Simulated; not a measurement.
Level of theory: DFT PBE, scalar-relativistic, plane waves, PAW. Cutoff 420 eV, Γ-centred meshes of about 0.25 Å⁻¹ or finer for metals and 0.3 Å⁻¹ for insulators (2π included), Gaussian smearing. No spin polarisation.

All energies are static (0 K, no zero-point motion).

Two relaxed structures of Al4Ru3:

A.

```xyz
7
Lattice="2.1161 1.2218 6.7818 -2.1161 1.2218 6.7818 0.0000 -2.4435 6.7818" Properties=species:S:1:pos:R:3 pbc="T T T"
Al    0.0000    0.0000   12.7452
Al    0.0000    0.0000    7.6003
Al    0.0000    0.0000    2.4982
Al    0.0000    0.0000   17.8473
Ru    0.0000    0.0000   15.2370
Ru    0.0000    0.0000    5.1085
Ru    0.0000    0.0000   10.1728
```

B.

```xyz
7
Lattice="5.9754 0.0000 0.0000 0.0000 5.9754 0.0000 0.0000 0.0000 2.9672" Properties=species:S:1:pos:R:3 pbc="T T T"
Al    1.5058    1.5058    1.4836
Al    4.4696    4.4696    1.4836
Al    4.4696    1.5058    1.4836
Al    1.5058    4.4696    1.4836
Ru    2.9877    0.0000    0.0000
Ru    0.0000    2.9877    0.0000
Ru    2.9877    2.9877    0.0000
```

Question: Which form is favoured at zero pressure, and by what margin per atom?

Answer: B is lower, by 87 meV/atom. A has space group R-3m (No. 166), 15.0 Å³/atom and no gap on its mesh; B has space group P4/mmm (No. 123), 15.1 Å³/atom and no gap. Counting all near atoms (those within 1.25 times the shortest distance at each site; a plus sign parts nearer from farther groups; a slash parts the counts of unlike sites), A has Al 5+6/7+6, Ru 8+3/8+6 and B has Al 6+6, Ru 8+4/8+6. Both come from trial cells of a structure search, whose lowest cell (I4/mmm, 13.7 Å³/atom) lies 84 meV/atom below the lower of the two.

Trial moments fell under 0.15 μB along the way in R-3m and P4/mmm; another start might hold them. With atoms moved at random, B came back. A had no clear such test and can be a saddle point. Some structure types and database cells were kept out of the candidates from the start, so a known form may be missing.

Both cells are CsCl-type RuAl with a quarter of the Ru sites empty, so the 87 meV/atom between them reflects how the vacancies are arranged, not composition or density. In A the vacancies lie in sheets normal to the threefold axis; in B they line up in columns along the short axis. The total number of Ru–Al contacts is the same, but A splits them unevenly, leaving some Al with five Ru neighbours and others with seven, whereas every Al in B has six. Because metallic and d–p bonding saturates with coordination, the even split probably costs less. B also keeps more Ru–Ru contacts in the second shell, which may add to its advantage; the two effects can't be separated here.

The much denser I4/mmm cell lies lower still, which suggests that closing up the empty sites pays more than ordering them. B is therefore only the better of two vacancy patterns, and its stability against decomposition into neighbouring Ru aluminides remains untested.

Wall time of the runs with 7 atoms in the input, where recorded: PBE single point (2 runs), 21 to 29 s each; PBE cell relaxation (3 runs), 63 s to 3.1 min each. They ran on one thread of AMD EPYC 7R43 (Zen 3). Launch command: `dft run input.yaml --threads 1 --pin off --max-ram 2560MiB --backend cpu --events-out ev --progress --plain --runs-dir out`. The times give a sense of scale, and aren't a controlled comparison. The hosts were shared, so the times are rough. The program was a development build.
